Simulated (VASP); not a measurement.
Input of a VASP 6.6.1 run:

Contents of INCAR:

```
ALGO = Fast ; EDIFF = 1E-7
ENCUT = 520 ; GGA = PS
ISIF = 2 ; ISMEAR = 0
LASPH = T ; LCHARG = F
LREAL = F ; LWAVE = F
NBANDS = 22 ; NELM = 100
PREC = Accurate ; SIGMA = 0.1
```

Contents of KPOINTS:

```
k-points
0
Gamma
  16 16 16
```

Contents of POSCAR:

```
LuN
1.0
    0.0000000000      2.3700000000      2.3700000000
    2.3700000000      0.0000000000      2.3700000000
    2.3700000000      2.3700000000      0.0000000000
Lu N
1 1
Direct
    0.0000000000      0.0000000000      0.0000000000
    0.5000000000      0.5000000000      0.5000000000
```

Potentials or basis: VASP PAW PBE potentials, release 64 (Lu, N).

Command:

```bash
$ cat potpaw_PBE.64/Lu/POTCAR potpaw_PBE.64/N/POTCAR > POTCAR
$ mpirun -np 1 vasp_std > vasp.out
```

(1) Predict the pressure.

(2) Predict the band gap on the k mesh.

## Answers

(1) -3.4 GPa.

(2) none (metal or under the smearing width).

Caveat: the PAW data sets were made with another functional, which shifts forces and pressure a little.

Time and hardware: the PBEsol single point behind this (2 atoms in its input) needed 2.4 min (wall time) on one MPI rank of Intel Xeon Platinum 8488C (Sapphire Rapids). The host was shared with other jobs, which can slow a run.
